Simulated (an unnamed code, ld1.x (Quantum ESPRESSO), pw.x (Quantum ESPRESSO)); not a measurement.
## Equation-of-state test of one TM potential (thallium)

Tl, norm-conserving Troullier–Martins (Kleinman–Bylander form), made with ld1.x (Quantum ESPRESSO) 7.5 (PBEsol, scalar-relativistic). Core [Xe] 4f14, reference 5d10 6s0 6p0 (charge +3). Waves: 6p (bound, empty): rc 2.15 bohr; 5d (bound): rc 1.15 bohr; 6s (bound, empty): rc 1.75 bohr. Local part: the s channel. Core correction: none.

Crystal test: sc Tl in pw.x 7.5, no spin, 10³ k-points, Fermi–Dirac smearing 0.01 Ry, cutoffs 120/480 Ry. The reference is all-electron LAPW (unnamed code) with the same functional, mesh and smearing; V0 and B0 come from Birch–Murnaghan fits to the pressures at five volumes. Errors are pseudo minus all-electron; Δ is the rms difference of the E(V) curves that follow from these fits, minima aligned, over ±6 % about the mean V0. Mesh and smearing are coarse, so the numbers serve the comparison and aren't converged zero-temperature values; the lattice is a test structure that the element need not adopt.

```json
{"V (Å³/atom)": "29.645", "P all-electron (GPa)": "1.52", "P pseudo (GPa)": "0.84"}
{"V (Å³/atom)": "30.425", "P all-electron (GPa)": "0.61", "P pseudo (GPa)": "-0.04"}
{"V (Å³/atom)": "31.205", "P all-electron (GPa)": "-0.17", "P pseudo (GPa)": "-0.80"}
{"V (Å³/atom)": "31.985", "P all-electron (GPa)": "-0.85", "P pseudo (GPa)": "-1.43"}
{"V (Å³/atom)": "32.765", "P all-electron (GPa)": "-1.42", "P pseudo (GPa)": "-1.98"}
```

All-electron: a0 = 3.142 Å (V0 = 31.02 Å³/atom), B0 = 29.8 GPa.

Pseudopotential: mean pressure error (GPa): -0.62; a0 (Å): 3.120; a0 error (%): -0.69; B0 error (%): +7.2; Δ (meV/atom): 4.3. This is a poor potential for the solid.

**Question.** At the middle volume, how do free energy and pressure move when the wave cutoff is lowered (ecutrho kept at four times it)?

**Answer.**

```json
{"cutoff (Ry)": "54", "shift of F (meV/atom)": "+210.6", "shift of P (GPa)": "-0.01"}
{"cutoff (Ry)": "72", "shift of F (meV/atom)": "+98.3", "shift of P (GPa)": "-2.04"}
{"cutoff (Ry)": "96", "shift of F (meV/atom)": "+3.8", "shift of P (GPa)": "-0.04"}
```

The run at the middle volume (56 k-points, 9 iterations) took about 37 s on one core of a shared host (Neoverse-V2, 96 threads, 742 GiB, load 27).
